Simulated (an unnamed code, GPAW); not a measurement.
SnBrF: PBE in single-zeta orbitals, run from Python

These are simulated results from GPAW 26.7.0, not measurements. The cell was built from a prototype and was relaxed with r2SCAN in plane waves (unnamed code). It may be hypothetical. It is a single sheet, repeated along a and b, with vacuum along c. All runs are without spin polarisation.

In-plane lattice: a = 3.874 Å, b = 3.874 Å, γ = 120.0°; thickness between the outer nuclei 3.04 Å. Around Sn lie 3 F at 2.47 Å and 3 Br at 2.99 Å; around F lie 3 Sn at 2.47 Å and 1 Br at 3.04 Å; around Br lie 3 Sn at 2.99 Å and 1 F at 3.04 Å.

The basis is minimal: single zeta, one radial function for each shell that the log's basis lists. It describes the filled bands fairly and the empty ones poorly.

The script, run.py:

```python
import json
from ase import Atoms
from gpaw import GPAW, PW, FermiDirac

atoms = Atoms(['Sn', 'F', 'Br'],
              cell=[[3.874196, -0.0, -0.0], [-1.937098, 3.355152, 0.0], [-0.0, 0.0, 29.476316]],
              scaled_positions=[[0.333333, 0.666667, 0.315856], [0.666667, 0.333333, 0.35157], [0.666667, 0.333333, 0.248563]],
              pbc=True)
calc = GPAW(mode='lcao', basis='sz(dzp)', h=0.2, xc='PBE', kpts={'size': (6, 6, 1), 'gamma': True},
            occupations=FermiDirac(0.02), maxiter=100, legacy_gpaw=True, txt='gpaw.txt')
atoms.calc = calc
res = {'energy': atoms.get_potential_energy(force_consistent=True)}
res['electrons'] = calc.get_number_of_electrons()
res['k'] = calc.get_ibz_k_points().tolist()
res['levels'] = [calc.get_eigenvalues(kpt=i).tolist() for i in range(len(res['k']))]
points = [[0.0, 0.0, 0.0], [0.5, 0.0, 0.0], [0.333333, 0.333333, 0.0], [0.260417, 0.260417, 0.0], [0.0, 0.5, 0.0], [0.466667, 0.066667, 0.0]]
bands = calc.fixed_density(kpts=points, symmetry='off', txt='bands.txt')
res['points'] = [bands.get_eigenvalues(kpt=i).tolist() for i in range(len(points))]
json.dump(res, open('results.json', 'w'))
print('free energy (eV):', round(res['energy'], 5))
```

Command: `python run.py`.

The log gpaw.txt, trimmed of paths, versions and times, then the last line on the terminal. An iter line gives the energy in eV and the logarithms of the changes of orbitals (plane waves alone) and density (c: converged):

```
___ ___ ___ _ _ _
 |   |   |_  | | | |

 | | | | | . | | | |

 |__ |  _|___|_____|  26.7.0
 |___|_|

Input parameters:
  basis: sz(dzp)
  h: 0.2
  kpts: {gamma: True,
         size: (6, 6, 1)}
  maxiter: 100
  mode: lcao
  occupations: {fixmagmom: False,
                name: fermi-dirac,
                width: 0.02}
  xc: PBE

System changes: positions, numbers, cell, pbc, initial_charges, initial_magmoms

Initialize ...

species:
  Sn:
    name:    Tin
    Z:       50.0
    valence: 14
    core:    36
    charge:  0.0  # [|e|]
    compensation charges:
      type: gauss
      rc: 0.38  # [Å]
      lmax: 2
    cutoffs:
      filter: 2.23  # [Å]
      core: 2.35  # [Å]
    projectors
    | kind |    occ | energy [eV] | rcut [Å] |

    |------|--------|-------------|----------|

    |   5s |  2.000 |     -10.538 |    1.201 |

    |   5p |  2.000 |      -3.696 |    1.270 |

    |   4d | 10.000 |     -25.845 |    1.185 |

    |    s |        |      16.674 |    1.201 |

    |    p |        |      23.515 |    1.270 |

    |    d |        |       1.367 |    1.185 |

    LCAO basis set for Sn:
      Name: sz(dzp)
      Number of radial functions: 3
      Number of spherical harmonics: 9
        l=0, rc=7.1250 Bohr: 5s-sz confined orbital
        l=1, rc=9.5469 Bohr: 5p-sz confined orbital
        l=2, rc=4.0625 Bohr: 4d-sz confined orbital
      Number of RI-basis functions 0

  F:
    name:    Fluorine
    Z:       9.0
    valence: 7
    core:    2
    charge:  0.0  # [|e|]
    compensation charges:
      type: gauss
      rc: 0.20  # [Å]
      lmax: 2
    cutoffs:
      filter: 1.14  # [Å]
      core: 0.74  # [Å]
    projectors
    | kind |    occ | energy [eV] | rcut [Å] |

    |------|--------|-------------|----------|

    |   2s |  2.000 |     -29.898 |    0.635 |

    |   2p |  5.000 |     -11.110 |    0.635 |

    |    s |        |      -2.687 |    0.635 |

    |    p |        |      16.102 |    0.635 |

    |    d |        |       0.000 |    0.635 |

    LCAO basis set for F:
      Name: sz(dzp)
      Number of radial functions: 2
      Number of spherical harmonics: 4
        l=0, rc=3.8594 Bohr: 2s-sz confined orbital
        l=1, rc=4.8750 Bohr: 2p-sz confined orbital
      Number of RI-basis functions 0

  Br:
    name:    Bromine
    Z:       35.0
    valence: 7
    core:    28
    charge:  0.0  # [|e|]
    compensation charges:
      type: gauss
      rc: 0.35  # [Å]
      lmax: 2
    cutoffs:
      filter: 1.98  # [Å]
      core: 2.38  # [Å]
    projectors
    | kind |    occ | energy [eV] | rcut [Å] |

    |------|--------|-------------|----------|

    |   4s |  2.000 |     -20.121 |    1.111 |

    |   4p |  5.000 |      -7.861 |    1.111 |

    |    s |        |       7.091 |    1.111 |

    |    p |        |      19.351 |    1.111 |

    |    d |        |       0.000 |    1.111 |

    LCAO basis set for Br:
      Name: sz(dzp)
      Number of radial functions: 2
      Number of spherical harmonics: 4
        l=0, rc=5.3594 Bohr: 4s-sz confined orbital
        l=1, rc=6.8125 Bohr: 4p-sz confined orbital
      Number of RI-basis functions 0

Reference energy: -241627.021822  # eV

Spin-paired calculation

Convergence criteria:
 Maximum [total energy] change in last 3 cyles: 0.0005 eV / valence electron
 Maximum integral of absolute [dens]ity change: 0.0001 electrons / valence electron
 Maximum integral of absolute [eigenst]ate change: 4e-08 eV^2 / valence electron
 Maximum number of scf [iter]ations: 100
 (Square brackets indicate name in SCF output, whereas a 'c' in
 the SCF output indicates the quantity has converged.)

Symmetries present (total): 1

  ( 1  0  0)
  ( 0  1  0)
  ( 0  0  1)

36 k-points: 6 x 6 x 1 Monkhorst-Pack grid + [1/12,1/12,0.000000]
20 k-points in the irreducible part of the Brillouin zone
       k-points in crystal coordinates                weights
   0:     0.00000000    0.00000000    0.00000000          1/36
   1:     0.00000000    0.16666667    0.00000000          2/36
   2:     0.00000000    0.33333333    0.00000000          2/36
   3:     0.00000000    0.50000000    0.00000000          1/36
   4:     0.16666667   -0.33333333    0.00000000          2/36
   5:     0.16666667   -0.16666667    0.00000000          2/36
   6:     0.16666667    0.00000000    0.00000000          2/36
   7:     0.16666667    0.16666667    0.00000000          2/36
   8:     0.16666667    0.33333333    0.00000000          2/36
   9:     0.16666667    0.50000000    0.00000000          2/36
          ...
  19:     0.50000000    0.50000000    0.00000000          1/36

Wave functions: LCAO
  Diagonalizer: Serial LAPACK
  Atomic Correction: dense with blas
  Data-type: complex

Occupation numbers: Fermi-Dirac:
  width: 0.0200  # eV

Eigensolver
   LCAO using direct dense diagonalizer

Densities:
  Coarse grid: 16*16*148 grid
  Fine grid: 32*32*296 grid
  Total Charge: 0.000000

Density mixing:
  Method: separate
  Backend: msr1
  Linear mixing parameter: 0.05
  old densities: 10
  Width of damping distribution: 1.1
  Damping of long wavelength oscillations: 20

Hamiltonian:
  XC and Coulomb potentials evaluated on a 32*32*296 grid
  Using the PBE Exchange-Correlation functional
  Interpolation: tri-quintic (5. degree polynomial)
  Poisson solver: FastPoissonSolver using
    Stencil: 8*3+1=25 point O(h^6) finite-difference Laplacian
    FFT axes: [np.int64(0), np.int64(1), np.int64(2)]
    FST axes: []

XC parameters: PBE with 2 nearest neighbor stencil

Total number of cores used: 1

Number of atoms: 3
Number of atomic orbitals: 17
Number of bands in calculation: 17
Number of valence electrons: 28
Bands to converge: occupied
Positions:
   0 Sn    -0.000002    2.236769    9.310271    ( 0.0000,  0.0000,  0.0000)
   1 F      1.937100    1.118383   10.362988    ( 0.0000,  0.0000,  0.0000)
   2 Br     1.937100    1.118383    7.326722    ( 0.0000,  0.0000,  0.0000)

Unit cell:
           periodic     x           y           z      points  spacing
  1. axis:    yes    3.874196   -0.000000   -0.000000    16     0.2097
  2. axis:    yes   -1.937098    3.355152    0.000000    16     0.2097
  3. axis:    yes   -0.000000    0.000000   29.476316   148     0.1992

  Lengths:   3.874196   3.874196  29.476316
  Angles:   90.000000  90.000000 120.000001

Effective grid spacing dv^(1/3) = 0.2162

iter:   1    -9.563402        c
iter:   2    -9.170772        c -1.24
iter:   3    -7.892479        c -1.28
iter:   4    -7.828396        c -1.88
iter:   5    -7.840122        c -2.14
iter:   6    -7.818539        c -2.17
iter:   7    -7.815571        c -2.60
iter:   8    -7.814889c       c -2.92
iter:   9    -7.814714c       c -3.25
iter:  10    -7.814712c       c -4.21c

Converged after 10 iterations.

Energy contributions relative to reference atoms: (reference = -241627.021822)

Kinetic:       +100.952816
Potential:      -91.460240
External:        +0.000000
XC:             -18.104531
Entropy (-ST):   +0.000000
Local:           +0.797243
SIC:             +0.000000
--------------------------
Free energy:     -7.814712
Extrapolated:    -7.814712

Showing only first 2 kpts
 Kpt  Band  Eigenvalues  Occupancy
  0    12     -4.88181    2.00000
  0    13     -4.88061    2.00000
  0    14     -1.58999    0.00000
  0    15      0.79375    0.00000

  1    12     -5.04896    2.00000
  1    13     -4.94613    2.00000
  1    14     -1.10753    0.00000
  1    15     -0.04687    0.00000

Fermi level: -2.73295

Gap: 2.600 eV
Transition (v -> c):
  (s=0, k=14, n=13, [0.33, 0.33, 0.00]) -> (s=0, k=16, n=14, [0.50, 0.00, 0.00])
Direct/indirect transitions are different
Direct gap: 2.887 eV
Transition at: (s=0, k=15, n=13, [0.33, 0.50, 0.00])

free energy (eV): -7.81471
```

The gap in the log is over the mesh alone; results.json adds the listed points. PBE in single-zeta orbitals gives a gap of 2.60 eV. On the same cell, plane-wave PBE (unnamed code, 12×12×1 k points and the special points) gives a gap of 2.63 eV and r2SCAN a gap of 2.86 eV; on shared hosts these took about 16 and 41 core-seconds on the 3-atom cell. Spin-orbit coupling, left out in all these runs, can cut or reorder the gap by tenths of an eV, up to about 1 eV with Pb or Bi.

Spin-orbit coupling is left out, which matters wherever the heavy atoms make up the band edges.
